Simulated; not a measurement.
# What a trial cell of CuTe2 relaxes into

Level of theory: DFT PBE, scalar-relativistic, plane waves, PAW. Cutoff 420 eV, Γ-centred k mesh, Gaussian smearing, no spin polarisation in the final step.

CuTe2 was placed on the Cu2Sb structure type (P4/nmm, No. 129), with Cu in place of Sb, Te in place of Cu, at a guessed volume.

```
Cu Te
1.0
     4.51914    0.00000    0.00000
     0.00000    4.51914    0.00000
     0.00000    0.00000    6.89530
Cu Te
2 4
Cartesian
  0.0000 2.2596 4.8267
  2.2596 0.0000 2.0686
  0.0000 0.0000 0.0000
  2.2596 2.2596 0.0000
  0.0000 2.2596 1.8617
  2.2596 0.0000 5.0336
```

Cell and atoms relax at zero pressure; the relaxation can't lower the symmetry of the start. After a coarse first stage the cell is made exact in the group found at 0.06 Å.

Formation energies are uncorrected and refer to the elements' standard structures at the same level.

(1) Describe the relaxed structure.

(2) What are its volume, energy, density and gap?

Results:

(1) It keeps P4/nmm (No. 129), but not the shape of the type it started on. Conventional cell: a = 4.587 Å, c = 8.057 Å. Around Cu lie 5 Te at 2.54–2.68 Å; around Te on Wyckoff site a (2 atoms of the primitive cell) lie 4 Cu at 2.68 Å and 4 Te at 3.24 Å; around Te on Wyckoff site c (2 atoms of the primitive cell) lie 1 Cu at 2.54 Å and 4 Te at 3.25 Å.

```xyz
6
Lattice="4.5866 0.0000 0.0000 0.0000 4.5866 0.0000 0.0000 0.0000 8.0570" Properties=species:S:1:pos:R:3 pbc="T T T"
Cu    0.0000    2.2933    6.6610
Cu    2.2933    0.0000    1.3960
Te    0.0000    0.0000    0.0000
Te    2.2933    2.2933    0.0000
Te    0.0000    2.2933    4.1209
Te    2.2933    0.0000    3.9361
```

(2) The volume per atom is 28.25 Å³. The density is 6.25 g/cm³ and the energy over the elements is 0.03 eV/atom. The gap on the 8×8×6 mesh is 0 eV (a metal).

The final run used a 8×8×6 mesh on its 6-atom cell and 0.10 eV smearing. For metals, differences of a few meV/atom aren't resolved. Spin–orbit coupling is left out. Symmetry constrained the relaxation, so the result can be a saddle point. The steps took about 8 core-minutes in all.